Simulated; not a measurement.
These are results of DFT PBE, scalar-relativistic, plane waves, PAW, not measurements. Settings: cutoff 420 eV, Γ-centred meshes spaced at most about 0.3 Å⁻¹, and about 0.25 Å⁻¹ or finer for metals (2π included), Gaussian smearing. Collinear spin in cells that started with moments and kept them past the coarse steps, no spin elsewhere.

These are static total energies at zero pressure.

Compare these two cells of PbAuCl3, each relaxed at this level.

A. (site moments Cl 0.4 (×3) μB)

```xyz
5
Lattice="6.1011 0.0000 0.0000 -3.0506 5.2838 0.0000 0.0000 0.0000 5.3221" Properties=species:S:1:pos:R:3 pbc="T T T"
Pb    0.0000    0.0000    2.6610
Au    0.0000    0.0000    0.0000
Cl    3.0506    0.0000    0.0000
Cl   -1.5253    2.6419    0.0000
Cl    1.5253    2.6419    0.0000
```

B. (no spin)

```xyz
5
Lattice="3.4876 -4.2931 0.0000 3.4876 4.2931 0.0000 0.0000 0.0000 5.6171" Properties=species:S:1:pos:R:3 pbc="T T T"
Pb    0.0000    0.0000    0.0000
Au    3.4876    0.0000    2.8086
Cl    0.0000    0.0000    2.8086
Cl    1.7438    2.1466    0.0000
Cl    1.7438   -2.1466    0.0000
```

Question: Which would you expect to be lower, and how large is the difference?

Answer: B is lower, by 0.47 eV/atom. A has space group P6/mmm (No. 191), 34.3 Å³/atom and no gap on its mesh; B has space group Cmmm (No. 65), 33.6 Å³/atom and no gap. Counting Cl atoms around Au and Pb (those within 1.25 times the shortest such distance or 1.15 times the sum of covalent radii; a plus sign parts nearer from farther groups; the shortest distance is added where it is long for a bond), A has Pb 12 from 4.0 Å, Au 6 from 3.1 Å and B has Pb 6, Au 2+10 from 3.5 Å. Their magnetic states differ too. In A, Pb is surrounded by 2 Au at 2.66 Å; around Au lie 2 Pb at 2.66 Å and 6 Cl at 3.05 Å; Cl is surrounded by 4 Cl at 3.05 Å and 2 Au at 3.05 Å. In B, around Pb lie 6 Cl at 2.77–2.81 Å and 4 Au at 4.48 Å; Au has 2 Cl at 3.49 Å, 8 Cl at 3.94 Å, 2 Cl at 4.29 Å and 4 Pb at 4.48 Å (long contacts); Cl on a site of symmetry mmm is surrounded by 2 Pb at 2.81 Å, 2 Au at 3.49 Å, 8 Cl at 3.94 Å and 2 Au at 4.29 Å; 1 more site not described. Both come from invented guesses. A third cell relaxed alike, in Pm-3m, lies 108 meV/atom below the lower of the two.

These runs have no spin–orbit coupling, which can matter for Au and Pb. The magnetic state reached may not be the lowest. Cells relaxed within their symmetry can be saddle points. Some types were kept out of the candidates beforehand, so the set may lack a known form.

Cost: 3 of the runs behind this (PBE cell relaxation; inputs of 5 atoms) took 36 s to 5.9 min of wall time each, on one thread of Arm Neoverse V1. Launch command: `dft run input.yaml --threads 1 --pin off --max-ram 2560MiB --backend cpu --events-out ev --progress --plain --runs-dir out`. The hosts were shared, so the times are rough. The program was a development build.
